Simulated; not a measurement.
## CsCl (rocksalt structure)

Computed with an electronic-structure code (plane waves, PAW, 500 eV cutoff): r²SCAN, scalar-relativistic, no spin polarisation, 6×6×6 k-mesh, Gaussian smearing of 0.05 eV. The datasets are the program's generated set soft_2.

```
Cs Cl
1.0
     0.00000    3.50292    3.50292
     3.50292    0.00000    3.50292
     3.50292    3.50292    0.00000
Cs Cl
1 1
Cartesian
  3.5029 3.5029 3.5029
  0.0000 0.0000 0.0000
```

The start was a prototype's sites filled with these elements; the Crystallography Open Database holds the compound in this structure.

The cell has space group Fm-3m (read at 0.01 Å). In it the stress is 0.00, 0.00, 0.00, 0.00, 0.00, 0.00 GPa and the largest force component 0.000 eV/Å. Each change below starts from this cell, without further relaxation. Stress is in GPa, positive in compression, in the order xx, yy, zz, yz, xz, xy; energies are counted from the cell above.

**Question.** What happens when atom 2 (Cl) is moved by 0.02 Å along y?

**Answer.** The energy changes by 0.2 meV per cell, and the force on it along the shift is -0.0208 eV/Å (−F/u = 1.04 eV/Å²). Stress: 0.00, 0.01, 0.00, 0.00, 0.00, 0.00.
```tsv
atom	Fx (eV/Å)	Fy	Fz
Cs1	0.000	0.021	0.000
Cl2	0.000	-0.021	0.000
```

**Question.** What stress follows from an engineering strain of 3 % in xy, atoms carried along?

**Answer.** 0.00, 0.00, 0.00, 0.00, 0.00, -0.10 GPa; the energy changes by 0.8 meV per cell. The gap on the mesh goes from 5.48 eV to 5.47 eV.
The change of the stress over the strain gives a clamped-atom stiffness of about 3.2 GPa for this component.

**Question.** All atoms and the cell are disturbed at random:
```
CELL_PARAMETERS angstrom
-0.00183 3.52226 3.53374
3.51532 0.00936 3.52255
3.52156 3.51731 0.00312
ATOMIC_POSITIONS crystal
Cs 0.50471 0.49160 0.50029
Cl 0.99529 0.00840 0.99971
```
Give the energy change, the stress and the forces.

**Answer.** 3.4 meV per cell; stress -0.15, -0.15, -0.24, -0.01, 0.00, 0.00 GPa. The gap on the mesh goes from 5.48 eV to 5.44 eV.
```
atom  Fx (eV/Å)      Fy      Fz
 Cs1      0.055  -0.035   0.024
 Cl2     -0.055   0.035  -0.024
```

Kohn–Sham gaps of semilocal functionals lie under measured ones, often by a third or more. These numbers lack spin–orbit coupling.

Timing: 4 timed runs behind this (r2SCAN single point; inputs of 2 atoms) needed 4 to 14 s of wall time each, on 2 threads of Arm Neoverse V2. Launch command: `dft run input.yaml --threads 2 --pin off --max-ram 2662MiB --backend cpu --events-out ev --progress --plain --runs-dir out`. The hosts were shared, and the program was a development build.
